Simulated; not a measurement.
Method: DFT PBE, scalar-relativistic, plane waves, PAW. Settings: cutoff 420 eV, Γ-centred meshes spaced at most about 0.3 Å⁻¹ (2π included), Gaussian smearing. No spin polarisation.

Temperature and zero-point effects are left out.

Compare these two cells of ZnIn2O4, each relaxed at this level.

A.

Space group R3m:H (No. 160). a = 3.516 Å, b = 3.516 Å, c = 26.633 Å, α = 90.00°, β = 90.00°, γ = 120.00°
| atom | site | symmetry | x | y | z |
| --- | --- | --- | --- | --- | --- |
| Zn | 3a | 3m | 0.6667 | 0.3333 | 0.1131 |
| In | 3a | 3m | 0.0000 | 0.0000 | 0.2137 |
| In | 3a | 3m | 0.0000 | 0.0000 | 0.0014 |
| O | 3a | 3m | 0.0000 | 0.0000 | 0.1301 |
| O | 3a | 3m | 0.6667 | 0.3333 | 0.0378 |
| O | 3a | 3m | 0.6667 | 0.3333 | 0.2089 |
| O | 3a | 3m | 0.0000 | 0.0000 | 0.2950 |

B.

Space group Fd-3m:1 (No. 227). a = 9.043 Å, b = 9.043 Å, c = 9.043 Å, α = 90.00°, β = 90.00°, γ = 90.00°
| atom | site | symmetry | x | y | z |
| --- | --- | --- | --- | --- | --- |
| Zn | 8a | -43m | 0.5000 | 0.0000 | 0.5000 |
| In | 16d | .-3m | 0.1250 | 0.6250 | 0.1250 |
| O | 32e | .3m | 0.8689 | 0.1311 | 0.1311 |

Problem. Which would you expect to be lower, and how large is the difference?

Solution. B is lower, by 48 meV/atom. A has space group R3m (No. 160), 13.6 Å³/atom and a gap of 0.52 eV on its mesh; B has the spinel type, space group Fd-3m (No. 227), 13.2 Å³/atom and a gap of 1.19 eV. Counting O atoms around In and Zn (those within 1.25 times the shortest such distance or 1.15 times the sum of covalent radii, 1.27 where that leaves under three; a slash parts the counts of unlike sites), A has Zn 4, In 5/6 and B has Zn 4, In 6. In A, around Zn lie 4 O at 2.01–2.08 Å and 1 O at 2.55 Å; In on its first site has 3 O at 2.03 Å and 2 O at 2.17–2.22 Å; O on its first site is surrounded by 3 Zn at 2.08 Å and 1 In at 2.22 Å; 4 more sites not described. In B, Zn has 4 O at 2.05 Å; around In lie 6 O at 2.21 Å; O is surrounded by 1 Zn at 2.05 Å and 3 In at 2.21 Å. Origin: A, invented; B, reached from a Materials Project cell, among other starts.

Kohn–Sham gaps at this level usually fall short of measured ones. Cells relaxed within their symmetry can be saddle points.
